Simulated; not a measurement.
AgF in the zincblende structure, relaxed with r2SCAN. It is cubic, F-43m (No. 216); a = 5.348 Å in the conventional setting, 19.12 Å³ an atom. Around Ag lie 4 F at 2.32 Å; around F lie 4 Ag at 2.32 Å.

The axes x, y and z are those of this cell:
```
Ag F
1.0
     0.00000    2.67418    2.67418
     2.67418    0.00000    2.67418
     2.67418    2.67418    0.00000
Ag F
1 1
Direct
  0.00000 0.00000 0.00000
  0.25000 0.25000 0.25000
```

Unstrained: The r2SCAN gap is direct at Γ: 0.409 eV. The HSE06 gap is direct at Γ: 1.889 eV. Meshes: r2SCAN 8×8×8, HSE06 6×6×6. Strains are changes of length per length. After each strain the atoms were relaxed again with r2SCAN within the symmetry that the strain leaves, so tilts or polar shifts that break it weren't tested; points keep the names that they have in the unstrained zone. All values are calculated for a non-magnetic cell, which may be hypothetical.

Question: Estimate what isotropic +1.44 % on every length does to the gap.

Answer: r2SCAN: the gap goes from 0.409 to 0.537 eV (+0.128 eV). HSE06: the gap goes from 1.889 to 2.025 eV (+0.136 eV). The r2SCAN energy rises by 5.2 meV an atom.

Question: Apply uniaxial +5.68 % along [111], other directions held. How far does the gap move, against the unstrained cell?

Answer: r2SCAN: the gap goes from 0.409 to 0.581 eV (+0.172 eV); with r2SCAN the top three valence levels at Γ, degenerate before, become 1+2 from the top over 91 meV. HSE06: the gap goes from 1.889 to 2.018 eV (+0.129 eV). The r2SCAN energy rises by 7.8 meV an atom.

Question: Estimate what biaxial -2.75 % in x and y, z held does to the gap.

Answer: r2SCAN: the gap goes from 0.409 to 0.222 eV (-0.187 eV); with r2SCAN the top three valence levels at Γ, degenerate before, become 2+1 from the top over 58 meV. HSE06: the gap goes from 1.889 to 1.691 eV (-0.198 eV). The r2SCAN energy rises by 9.5 meV an atom.

Spin-orbit coupling is left out.

The meshes of the hybrids are coarse, so their gaps aren't converged to the digits shown.

The splittings at Γ are without spin-orbit coupling, which regroups them where it is of like size or larger.

Wall times with 2 atoms in the input: r2SCAN single point (4 runs), 1.9 to 3.6 s each; HSE06 single point (4 runs), 20 to 31 s each. They ran on 4 threads of Intel Xeon Platinum 8259CL (Skylake/Cascade Lake), where recorded. Launch command of the longest: `dft run input.yaml --threads 4 --pin off --max-ram 4608MiB --backend cpu --events-out ev --progress --plain --runs-dir out`. The times give a sense of scale, and aren't a controlled comparison. Some hosts were shared with other jobs. The program was a development build.
